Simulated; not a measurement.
## Al$_{2}$ZnSe$_{4}$ in the program, settings compared

The input file (plane waves):

```yaml
crystal:
  lattice:
    - [0.0, 5.589223, 0.0]
    - [5.589223, 0.0, 0.0]
    - [2.794612, 2.794612, -5.193397]
  atoms:
    - { symbol: Se, position: [0.405, 0.405, 0.73] }
    - { symbol: Se, position: [0.595, 0.135, 0.27] }
    - { symbol: Se, position: [0.865, 0.865, 0.73] }
    - { symbol: Se, position: [0.135, 0.595, 0.27] }
    - { symbol: Al, position: [0.75, 0.25, 0.5] }
    - { symbol: Al, position: [0.5, 0.5, 0.0] }
    - { symbol: Zn, position: [0.0, 0.0, 0.0] }
  symmetry: { tolerance: 0.0003 }
kpoints:
  mp_grid: { grid: [4, 4, 4], shift: [0, 0, 0] }
magnetization:
  spin_polarized: false
scf:
  occupations: { method: fermi_dirac }
hamiltonian:
  pseudopotentials: { kind: paw }
  xc: pbe
basis:
  ecutwfc: 420
output:
  forces: true
  stress: true
  eigenvalues: true
  write_density: true
  write_potential: true
  elf: true
  volumetric_format: npy
relax:
  max_steps: 40
  cell: {}
```

The command:

```bash
dft run input.yaml --threads 1 --pin off --max-ram 2560MiB --backend cpu --events-out ev --progress --plain --runs-dir out
```

Origin of the cell: a known structure type with other elements, at an estimated volume, so it need not be a known compound.

The smearing width isn't typed, so it takes its default of 0.1 eV.

Output of this run (shortened):

```
SCF iter   1: F=—  HF=-26275.578935 eV  Δρ=7.38e-4  dr2=9.89e-4  defer=1
SCF iter   2: F=—  HF=-26275.579279 eV  Δρ=4.37e-4  dr2=2.31e-4  defer=1
SCF iter   3: F=—  HF=-26275.579377 eV  Δρ=2.33e-4  dr2=7.34e-5  defer=1
SCF iter   4: F=—  HF=-26275.579476 eV  Δρ=6.90e-5  dr2=6.93e-6  defer=1
SCF iter   5: F=—  HF=-26275.579477 eV  Δρ=4.01e-5  dr2=2.50e-6  defer=1
SCF iter   6: F=—  HF=-26275.579477 eV  Δρ=1.56e-5  dr2=4.23e-7  defer=1
SCF iter   7: F=-26275.579478 eV  HF=-26275.579478 eV  Δρ=2.87e-6  dr2=1.73e-8
relax step   1: F+E_penalty+E_count = -26275.579478 eV  Δ(F+E_penalty+E_count) = +0.000e0 eV  max|allowed force component| = 1.508e0 eV/Å  Δτ_max = 0.0000 Å  P = +6.890 GPa  Ω = 162.239 Å³  ( […]
relax step   2: F+E_penalty+E_count = -26276.141868 eV  Δ(F+E_penalty+E_count) = -5.624e-1 eV  max|allowed force component| = 3.421e-1 eV/Å  Δτ_max = 0.1029 Å  P = +1.167 GPa  Ω = 173.679 Å³ […]
relax step   3: F+E_penalty+E_count = -26276.184918 eV  Δ(F+E_penalty+E_count) = -4.305e-2 eV  max|allowed force component| = 2.760e-2 eV/Å  Δτ_max = 0.0596 Å  P = +0.276 GPa  Ω = 172.683 Å³ […]
relax step   4: F+E_penalty+E_count = -26276.186800 eV  Δ(F+E_penalty+E_count) = -1.882e-3 eV  max|allowed force component| = 3.230e-3 eV/Å  Δτ_max = 0.0078 Å  P = -0.016 GPa  Ω = 173.883 Å³ […]
relax step   5: F+E_penalty+E_count = -26276.186914 eV  Δ(F+E_penalty+E_count) = -1.143e-4 eV  max|allowed force component| = 2.588e-3 eV/Å  Δτ_max = 0.0008 Å  P = -0.020 GPa  Ω = 173.880 Å³ […]
relax step   6: F+E_penalty+E_count = -26276.189678 eV  Δ(F+E_penalty+E_count) = -2.764e-3 eV  max|allowed force component| = 2.603e-3 eV/Å  Δτ_max = 0.0000 Å  P = -0.009 GPa  Ω = 173.880 Å³  stress off target by 2.24e-2 GPa […]
SCF 6 converged in 8 iterations: F = -26276.189678 eV  dr2 = 6.29e-11
basis re-selected at this cell: Δ(F+E_penalty+E_count) = -2.764e-3 eV, ΔP = +0.012 GPa vs the last step (what re-selecting the basis moved, of the pressure what is left beyond the Pulay corre […]
SCF converged after 8 iterations
Free energy (F): -26276.189678 eV
Harris-Foulkes:  -26276.189678 eV  (|F-HF|=2.98e-10)
Internal energy: -26276.189671 eV  (E = F + TS)
E sigma→0 (E₀):  -26276.189674 eV
Entropy (-TS):   -0.000007 eV (-0.001 meV/atom)
Fermi energy:    6.505047 eV
--- Per-component energies (eV) ---
  E_band       = -1629.605473
  E_kinetic    = 650.832977
  E_local      = -12835.841285  (includes V_loc(G=0)·N_el)
  E_nonlocal   = -1749.385812
  E_hartree    = 6167.361442
  E_xc         = -633.142771
  E_vxc        = -502.057662  (∫ρ·V_xc dr)
  E_paw        = -10407.512713  (= ΣΔE_a)
  E_vpaw       = 472.126194  (= ΣTr[D̂ρ^β])
  E_aug_tail   = -0.002722  (compensation charges beyond the density's cutoff)
  E_ewald      = -7468.498788
  E_smearing   = -0.000007  (= −TS)
  Σ components = -26276.189678   (vs F -26276.189678, Δ=0.00e0)
--- Forces (eV/Å), atoms counted from 1 ---
  atom   1  Se     0.000986     0.002603    -0.002025
  atom   2  Se     0.002603    -0.000986     0.002025
  atom   3  Se    -0.000986    -0.002603    -0.002025
  atom   4  Se    -0.002603     0.000986     0.002025
  atom   5  Al     0.000000    -0.000000     0.000000
  atom   6  Al    -0.000000    -0.000000     0.000000
  atom   7  Zn     0.000000    -0.000000     0.000000
  max |Σ_I F_I| component: 3.40e-17 eV/Å
--- Stress (GPa, compression-positive) ---
       -0.022360      -0.000003      -0.000000
        0.000003      -0.022360      -0.000000
       -0.000000      -0.000000       0.018260
  P = ⅓ Tr σ = -0.0088 GPa (-0.088 kbar)
--- Relaxed structure (5 steps of the walk, 5 accepted, 1 SCFs on fresh bases) ---
  F+E_penalty+E_count = -26276.189678 eV   max|allowed force component| = 2.603e-3 eV/Å   (the final SCF, on the basis selected at the relaxed cell)
  cell:  # Å, volume = 173.8795 Å³
    - [-6.522e-15, 5.629795, 2.710e-7]
    - [5.629795, -6.522e-15, 2.710e-7]
    - [2.814898, 2.814898, -5.486094]
  atoms:
    - { symbol: Se, position: [0.380317, 0.394711, 0.735921] }
    - { symbol: Se, position: [0.605289, 0.116238, 0.264079] }
    - { symbol: Se, position: [0.883762, 0.869368, 0.735921] }
    - { symbol: Se, position: [0.130632, 0.619683, 0.264079] }
    - { symbol: Al, position: [0.750000, 0.250000, 0.500000] }
    - { symbol: Al, position: [0.5, 0.5, 0.0] }
    - { symbol: Zn, position: [-4.445e-19, -1.632e-19, 0.0] }
```

The same input was run again with these changes:

1. `basis.ecutwfc` 420 → "350 eV"
2. `scf.occupations.method` fermi_dirac → tetrahedron; `scf.mixing.algorithm` default → broyden; `scf.mixing.beta` default → 0.7
3. `scf.occupations.method` fermi_dirac → tetrahedron_uncorrected; `scf.algorithm` default → direct_min
4. `relax.max_displacement` default → 2.0; `scf.max_iter` default → 50

| run | end | SCF iterations | volume (Å³/atom) | max force component (eV/Å) | moment (μB) | ΔE(σ→0) (meV/atom) |
| --- | --- | --- | --- | --- | --- | --- |
| base | converged | 42 | 24.84 | 0.003 | – | 0 |
| 1 | converged | 53 | 24.85 | 0.002 | – | 3.61 |
| 2 | converged | 59 | 24.84 | 0.003 | – | 0.00 |
| 3 | input refused | 0 | – | – | – | – |
| 4 | converged | 42 | 24.84 | 0.003 | – | 0.00 |

Energies are compared only where functional, datasets, charge and starting cell are the same.

Not properties of the system: run 1 (too coarse or loose: `basis.ecutwfc` = "350 eV").

Caveats of the base run: the relaxation held the start's symmetry, so the end may be a saddle point.

Run 1: the cutoff lies below the datasets' advice.
Run 2: forces and stress under tetrahedra may miss the slope of the energy.

The base run ran for 64 s on 1 thread of Intel(R) Xeon(R) Platinum 8259CL CPU @ 2.50GHz (Skylake/Cascade Lake), with other jobs on the host, peak memory 0.51 GiB, from the program's own first density.
